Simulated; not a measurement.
WSeS and its competing phases

The calculation used DFT PBE, scalar-relativistic, plane waves, PAW. Settings: cutoff 420 eV, Γ-centred meshes spaced at most about 0.3 Å⁻¹, and about 0.25 Å⁻¹ or finer for metals (2π included), Gaussian smearing. No spin polarisation.

The zero of energy is the elements' standard structures at the same level; no fitted shifts are applied.

Temperature and zero-point effects are left out. No dispersion correction is applied, so the spacing and binding between layers, chains or molecules are poorly described (WSeS R3m, WS2 P6_3/mmc, WSe2 P6_3/mmc). Spin–orbit coupling, which can matter for W, is left out. The reference forms of S and Se are held partly by dispersion forces, which this level lacks.

The competitors are the elements and 8 reference phases of this chemical system (from databases or known types: W2Se3S, W3Se2S4, WS, WS2, WSe, WSe2, WSe3, WSeS), relaxed at the same level; other known phases may be missing.

The candidate was reached from: random cell.

```
W Se S
1.0
     1.62255    0.93678    7.56153
    -1.62255    0.93678    7.56153
     0.00000   -1.87356    7.56153
W Se S
1 1 1
Direct
  0.98405 0.98405 0.98405
  0.57291 0.57291 0.57291
  0.38540 0.38540 0.38540
```

**Question.** Into what would it decompose?

**Answer.** Its formation energy is -0.418 eV/atom. The lowest competing mixture at this composition is this:

```
phase         space group             source  share of atoms  ΔE_f (eV/atom)
  WS2  P6_3/mmc (No. 194)  Materials Project          0.5000          -0.833
 WSe2  P6_3/mmc (No. 194)                COD          0.5000          -0.561
```

The mixture lies at -0.697 eV/atom, and the candidate lies 0.28 eV/atom above it. The candidate matches no cell in the subsets of the Crystallography Open Database and the Materials Project at hand. The margin is far too high for a likely synthesis.
